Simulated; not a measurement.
**Mg2ZnSe2S: competing structures**

Method: DFT PBE, scalar-relativistic, plane waves, PAW. All cells share a 420 eV cutoff and Γ-centred k meshes spaced at most about 0.3 Å⁻¹ (about 0.25 or finer for metals, 2π included). No spin polarisation.

Energies over the elements count from the elements' standard structures at the same level, with no fitted energy shifts.

Temperature and zero-point effects are left out. Larger cells and other orderings weren't all tried, so the list isn't exhaustive. The k mesh leaves some 4 meV/atom of noise in the energy of each metallic cell. Kohn–Sham gaps at this level usually fall short of measured ones. The reference forms of S and Se are held partly by dispersion forces, which this level lacks.

Invented guesses were relaxed alike, and ends that match in structure were merged. ΔE counts from the first row. Coordination counts S or Se atoms around Mg and Zn (for each partner element, those within 1.25 times its shortest distance or 1.15 times the sum of covalent radii, where it is the nearest in units of that sum or under 1.3; the shortest distance is added where it exceeds 1.18 times the sum of covalent radii). The ends were matched against large subsets of the Crystallography Open Database and the Materials Project, so a missing match doesn't prove that a structure is unreported.

```
#           reached from  type and space group  atoms  Å³/atom           coordination  ΔE (meV/atom)  gap on mesh (eV)  in databases
1  LiYCu2P2 type (P-3m1)       P-3m1 (No. 164)      6     19.4             Mg 6, Zn 6              0              0.72      no match
2  Sr2CuBrO2 type (R-3m)        R-3m (No. 166)      6     23.5             Mg 6, Zn 2             89              1.30      no match
3            random cell      P4/mmm (No. 123)      6     35.2  Mg 4, Zn 8 from 4.9 Å            994              0.00      no match
4            random cell      P4/mmm (No. 123)      6     24.7  Mg 2, Zn 4 from 2.7 Å            996              0.00      no match
5            random cell      P6/mmm (No. 191)      6     33.2             Mg 3, Zn 2           1210              0.00      no match
```

The lowest: Space group P-3m1 (No. 164), trigonal, a = 3.798 Å, c = 9.311 Å. Mg is surrounded by 3 S at 2.65 Å and 3 Se at 2.74 Å; Zn has 6 Se at 2.67 Å; Se has 3 Zn at 2.67 Å and 3 Mg at 2.74 Å; S is surrounded by 6 Mg at 2.65 Å. Its energy over the elements is −1.009 eV/atom. A negative formation energy is needed for stability but isn't enough: competing phases decide. An observed structure of this formula, if there is one, may be missing.

```cif
data_structure
_symmetry_space_group_name_H-M 'P-3m1'
_symmetry_Int_Tables_number 164
_cell_length_a 3.7983
_cell_length_b 3.7983
_cell_length_c 9.3108
_cell_angle_alpha 90.000
_cell_angle_beta 90.000
_cell_angle_gamma 120.000
_cell_volume 116.33
loop_
_atom_site_label
_atom_site_type_symbol
_atom_site_symmetry_multiplicity
_atom_site_Wyckoff_symbol
_atom_site_fract_x
_atom_site_fract_y
_atom_site_fract_z
_atom_site_occupancy
Mg1 Mg 2 d 0.33333 0.66667 0.34040 1
Zn1 Zn 1 a 0.00000 0.00000 0.00000 1
Se1 Se 2 d 0.33333 0.66667 0.83579 1
S1 S 1 b 0.00000 0.00000 0.50000 1
```

The second: Space group R-3m (No. 166), trigonal, a = 3.987 Å, c = 30.672 Å. Around Mg lie 3 Se at 2.68 Å and 3 S at 2.74 Å; Zn is surrounded by 2 Se at 2.26 Å; Se has 1 Zn at 2.26 Å and 3 Mg at 2.68 Å; S is surrounded by 6 Mg at 2.74 Å. Counting S or Se atoms around Mg and Zn, the first has Mg 6, Zn 6 and the second has Mg 6, Zn 2. Cells relaxed within their symmetry can be saddle points.

```
Mg Zn Se S
1.0
     1.99342    1.15090   10.22414
    -1.99342    1.15090   10.22414
     0.00000   -2.30181   10.22414
Mg Zn Se S
2 1 2 1
Cartesian
  0.0000 0.0000 21.9306
  0.0000 0.0000 8.7418
  0.0000 0.0000 15.3362
  0.0000 0.0000 13.0790
  0.0000 0.0000 17.5935
  0.0000 0.0000 0.0000
```

Some structure types and database cells were kept out of the candidates from the start, so a known form may be missing.
